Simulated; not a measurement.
CuO:

```
CELL_PARAMETERS angstrom
0.00000 2.32725 2.32725
2.32725 0.00000 2.32725
2.32725 2.32725 0.00000
ATOMIC_POSITIONS crystal
Cu 0.00000 0.00000 0.00000
O 0.25000 0.25000 0.25000
```

Measurements of this composition are mostly on another form, of space group No. 15.

Program: an electronic-structure code. Alike in all runs: no spin polarisation; cell as given; smearing fermi-dirac 0.05 eV. Hardware: 2 threads of Arm Neoverse V1, with other jobs on the host.

Question: Order these runs on this cell by their wall time, lowest first.
A. task band structure; level PBE; potentials or basis PseudoDojo standard (PBE files); k mesh 10 × 10 × 10; cutoff (eV) 1252; points for each segment of the path 14; mesh quality not flagged
B. task band structure; level PBEsol; potentials or basis built-in PAW; k mesh 10 × 10 × 10; cutoff (eV) 420; points for each segment of the path 14; mesh quality not flagged
C. task single point; level PBE; potentials or basis built-in PAW; k mesh 6 × 6 × 6; cutoff (eV) 420; mesh quality coarse

Answer: C (0.73 s), B (3.7 s), A (10 s).

Caveats: some runs use coarse meshes; an odd number of electrons without spin polarisation forces a metal; a magnetic or distorted state may lie lower; the run has no spin polarisation.
